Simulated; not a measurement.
Slab of zincblende GaAs (110), 2 layers

The slab is cut from the zincblende crystal, which needn't be the stable phase, as relaxed on PAW files (23.70 Å³/atom), with 16 Å of vacuum and a dipole correction:

```xyz
4
Lattice="4.0621 0.0000 0.0000 0.0000 5.7446 0.0000 0.0000 0.0000 18.0310" Properties=species:S:1:pos:R:3 pbc="T T T"
Ga    0.0000    5.0265    8.0000
As    2.0310    3.5904    8.0000
Ga    2.0310    2.1542   10.0310
As    0.0000    0.7181   10.0310
```

Level of theory: DFT with PBE, scalar-relativistic, in the program; a Γ-centred 8×5×1 k mesh, Fermi–Dirac smearing of 0.02 eV, no spin polarisation. LAPW: all electrons, basis error target 1 meV/atom; PAW: frozen-core files, cutoff 420 eV.

The bulk energy comes from a cell in the slab's orientation on a 8×5×8 mesh. The surface energy is (E(slab) − N·E(bulk))/2A at zero smearing, the mean of both faces; thin slabs carry quantum-size effects.

**Question.** As cut, the LAPW slab lies 2.281 eV above 4 atoms of bulk. What surface energy is that?

**Answer.** Over two faces of 23.33 Å² it is 48.9 meV/Å², and times 16.02 J/m² per eV/Å² that gives γ = 0.783 J/m².

**Question.** What do relaxation and the other method give?

**Answer.** 

```
method  γ as cut (J/m²)  γ relaxed (J/m²)
  LAPW            0.783             0.436
   PAW            0.783             0.437
```

**Question.** How do the spacings between the planes relax?

**Answer.** From the bottom face up: d12 -23.6 % of 2.031 Å. The outer plane rumples by 0.973 Å.

**Question.** Where do the band edges lie?

**Answer.** On the k mesh: gap 1.51 eV, valence top 5.22 eV below the vacuum level.

**Question.** What changes if the vacuum is set to 11 Å?

**Answer.** LAPW then gives: gap 1.51 eV, valence top 5.22 eV below the vacuum level; PAW: gap 1.51 eV, valence top 5.22 eV below the vacuum level. The program warns that the vacuum is too thin.

Cost: 8 timed runs behind this (inputs of 4 atoms) took 21 s to 7.2 min of wall time each (median 2.5 min), on one thread of Arm Neoverse V2. Launch command: `dft run input.yaml --threads 1 --pin off --max-ram 3584MiB --backend cpu --events-out ev --progress --plain --runs-dir out`. The hosts were shared, so the times are rough. The program was a development build.
